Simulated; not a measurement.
## Guessed and relaxed cells of AlH3

A trial structure of AlH3 was built thus: 6-connected net, bridging atoms on its edges (I4_1/amd, No. 141). Its size is a rough estimate.

POSCAR.start

```
Al H
1.0
    -2.23348    2.23348    7.55773
     2.23348   -2.23348    7.55773
     2.23348    2.23348   -7.55773
Al H
4 12
Direct
  0.79200 0.79200 0.00000
  0.54200 0.04200 0.50000
  0.20800 0.20800 0.00000
  0.95800 0.45800 0.50000
  0.00000 0.50000 0.00000
  0.00000 0.00000 0.50000
  0.50000 0.50000 0.50000
  0.50000 0.00000 0.00000
  0.87500 0.62500 0.75000
  0.87500 0.12500 0.25000
  0.87500 0.12500 0.75000
  0.37500 0.12500 0.25000
  0.75000 0.75000 0.50000
  0.75000 0.25000 0.00000
  0.25000 0.75000 0.00000
  0.25000 0.25000 0.50000
```

The calculation used DFT PBE, scalar-relativistic, plane waves, PAW. Cutoff 420 eV, Gaussian smearing, Γ-centred meshes. Cell and atoms relax first on a coarse mesh and then on a finer one. In between, the cell is made exact in the group found at 0.06 Å. In metals the finer mesh still leaves noise of several meV/atom or more. The steps can't lower the symmetry of their start. No spin polarisation.

POSCAR.end

```
Al H
1.0
    -2.26546    2.26546    8.01548
     2.26546   -2.26546    8.01548
     2.26546    2.26546   -8.01548
Al H
4 12
Cartesian
  0.0000 0.0000 12.6950
  0.0000 2.2655 0.6718
  0.0000 0.0000 3.3359
  0.0000 2.2655 7.3437
  1.1598 -1.1057 4.0077
  3.3711 -1.1057 4.0077
  1.1598 1.1057 4.0077
  3.3711 1.1057 4.0077
  1.1327 2.2655 6.0116
  -1.1327 2.2655 6.0116
  0.0000 3.3982 2.0039
  0.0000 1.1327 2.0039
  1.1057 1.1057 8.0155
  -1.1057 1.1057 8.0155
  1.1057 -1.1057 8.0155
  1.1598 1.1598 0.0000
```

The symmetry stays I4_1/amd (No. 141). The volume per atom grows by 9.1 %, from 9.4 to 10.3 Å³. The shortest distance goes from 1.68 Å (Al–H) to 1.74 Å (Al–H).

```
Volume per atom                              : 10.28 Å³
Density                                      : 1.21 g/cm³
Formation energy                             : +0.19 eV/atom
Gap on the 12×12×12 mesh of the 16-atom cell : 0 eV (the bands overlap slightly)
```

Energies over the elements count from the elements' standard structures at the same level (H₂ as a molecule), with no fitted energy shifts. The separate elements lie lower, so it is unstable against them.

The last run used Gaussian smearing of 0.10 eV. The zero gap may come from the functional, which often closes small gaps. With hydrogen, zero-point motion can shift formation energies by some tens of meV/atom. A structure relaxed within its symmetry needn't be a true minimum. In all, the 3 runs took 7 min on 1 thread of Intel(R) Xeon(R) Processor @ 2.50GHz (Skylake/Cascade Lake) (shared host).
